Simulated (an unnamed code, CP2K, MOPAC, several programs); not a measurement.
Energy against volume for Li3Sb (BiF3 type), at fixed shape and fractional coordinates, computed by several methods (PBE and r2SCAN, where shown, with plane waves in the unnamed code); the cell shown is that of r2SCAN. Space group Fm-3m (No. 225), cubic; conventional cell a = 6.543 Å, 17.51 Å³ an atom. Around Li lie 4 Li at 2.83 Å and 4 Sb at 2.83 Å; around Li lie 8 Li at 2.83 Å and 6 Sb at 3.27 Å; around Sb lie 14 Li at 2.83–3.27 Å. Simulation only: spin-unpolarised, and no claim that this is the phase found in nature. Energies count from each curve's lowest point; fits are third-order Birch-Murnaghan.

```xyz
4
Lattice="0.0000 3.2717 3.2717 3.2717 0.0000 3.2717 3.2717 3.2717 0.0000" Properties=species:S:1:pos:R:3 pbc="T T T"
Li    1.6358    1.6358    1.6358
Li    4.9075    4.9075    4.9075
Li    3.2717    3.2717    3.2717
Sb    0.0000    0.0000    0.0000
```

PBE/SZV (CP2K), on the shape of the cell shown:

| V (Å³/atom) | E (meV/atom) |
| --- | --- |
| 15.409 | 111.44 |
| 16.459 | 56.12 |
| 17.510 | 22.49 |
| 18.560 | 5.12 |
| 19.611 | 0.00 |

This method gives a far smaller gap than DFT in a full basis, or none.
The lowest point is an end point, so the minimum isn't bracketed.

PBE/DZVP (CP2K), on the shape of the cell shown:
```
V (Å³/atom)  E (meV/atom)
     15.409         44.58
     16.459         13.06
     17.510          0.00
     18.560          0.84
     19.611         12.23
```
V₀ = 17.95 Å³ an atom and B₀ = 32 GPa.

light PBE (260 eV, its own mesh), on the shape of the cell shown:
```
V (Å³/atom)  E (meV/atom)
     16.109         18.45
     16.809         10.52
     17.510          0.00
     18.210          2.41
     18.911         16.62
     19.611         18.54
```
The points scatter about a smooth fit, as a low cutoff and a light mesh can make them, so no fit is quoted.

PM7 (MOPAC), on the shape of the cell shown, as a cluster of 128 atoms at the zone centre:

| V (Å³/atom) | E (meV/atom) |
| --- | --- |
| 15.409 | 1025.36 |
| 16.459 | 647.23 |
| 17.510 | 378.51 |
| 18.560 | 163.44 |
| 19.611 | 0.00 |

The lowest point is an end point, so the minimum isn't bracketed.

Q: PBE, on the shape of its own relaxed cell, gives
```tsv
V (Å³/atom)	E (meV/atom)
16.500	7.21
17.027	1.75
17.553	0.00
18.080	1.47
18.606	5.71
```
What equilibrium volume and bulk modulus follow?

A: V₀ = 17.56 Å³ an atom and B₀ = 32 GPa.

Spin-orbit coupling is left out, which matters wherever the heavy atoms make up the band edges.

Wall times, where recorded: PBE single point in the unnamed code (11 runs, 4 atoms), 0.37 to 0.83 s each on 2 threads. They ran on Arm Neoverse V1. The hosts were shared with other jobs. The unnamed code was a development build.
